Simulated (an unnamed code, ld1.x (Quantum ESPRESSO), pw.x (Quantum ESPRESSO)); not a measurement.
## boron (B): does the PAW potential hold in the solid?

- Element: B (Z = 5)
- Generator: ld1.x (Quantum ESPRESSO) 7.5
- Type: PAW
- Functional: LDA (PW92)
- Relativity: scalar-relativistic
- Frozen core: [He]
- Valence charge: 3
- Reference configuration: 2s2 2p1
- Partial waves: 2s (bound): rcut 1.10, rcutus 1.20 bohr; 2s channel at 1.75 Ry: rcut 1.10, rcutus 1.20 bohr; 2p (bound): rcut 2.35, rcutus 2.90 bohr; 2p channel at 1.1 Ry: rcut 2.35, rcutus 2.90 bohr; 3d channel at 0.35 Ry: rcut 2.50, rcutus 3.20 bohr; 3d channel at 1.3 Ry: rcut 2.50, rcutus 3.20 bohr
- Local potential: all-electron potential smoothed inside 1.25 bohr (lloc = -1)
- Core correction: Bessel-smoothed model core, default radius (core density twice the valence density)
- Augmentation charge: PSQ, radius 1.25 bohr

Atomic tests: configuration tests: test run stopped at test 1 of 9 (negative rho); lowest eigenvalue of the overlap operator: -13.37 (p channel); it is negative, so in a basis up to 400 Ry S is not positive definite; density cutoff estimated by the generator: 238 Ry.

Crystal test: sc B in pw.x 7.5, no spin, 17³ k-points, Fermi–Dirac smearing 0.01 Ry, cutoffs 40/400 Ry. The lattice is a test structure that the element need not adopt, and mesh and smearing are coarse.

pw.x input:

```
&control
  calculation='scf', prefix='x', pseudo_dir='./', outdir='./tmp', tstress=.true., disk_io='low'
/
&system
  ibrav=0, nat=1, ntyp=1, ecutwfc=40, ecutrho=400, nbnd=8,
  occupations='smearing', smearing='fd', degauss=0.01
/
&electrons
  conv_thr=1e-09, mixing_beta=0.4, electron_maxstep=70
/
ATOMIC_SPECIES
B 1.0 B.UPF
CELL_PARAMETERS angstrom
  1.86807221 0.00000000 0.00000000
  0.00000000 1.86807221 0.00000000
  0.00000000 0.00000000 1.86807221
ATOMIC_POSITIONS crystal
B 0.0000 0.0000 0.0000
K_POINTS automatic
17 17 17 0 0 0
```

```bash
pw.x < B.scf.in > B.scf.out
```

Task: How does the run end?

Result: Failed (cdiaghg: S matrix not positive definite). The atomic test gives a lowest overlap eigenvalue of -13.37 in the p channel. The largest radius (3.20 bohr) exceeds half the bond length (1.77 bohr), so the spheres overlap, which is one possible source of error among others. The ghost test of this file was not conclusive. Its overlap operator is not positive definite. Atomic configuration tests: test run stopped at test 1 of 9 (negative rho). The logarithmic derivative shows an extra or strongly shifted pseudo pole above the reference energy (d near 1.45 Ry). The log shows:

```
Message from routine setup:
     using ibrav=0 with symmetry is DISCOURAGED, use correct ibrav instead
     lattice parameter (alat)  =       3.5301  a.u.
     unit-cell volume          =      43.9924 (a.u.)^3
     number of electrons       =         3.00
     number of Kohn-Sham states=            8
     kinetic-energy cutoff     =      40.0000  Ry
     charge density cutoff     =     400.0000  Ry
     scf convergence threshold =      1.0E-09
     Exchange-correlation= SLA  PW   NOGX NOGC
     number of k points=   165  Fermi-Dirac smearing, width (Ry)=  0.0100
     Error in routine cdiaghg (16):
     S matrix not positive definite
```
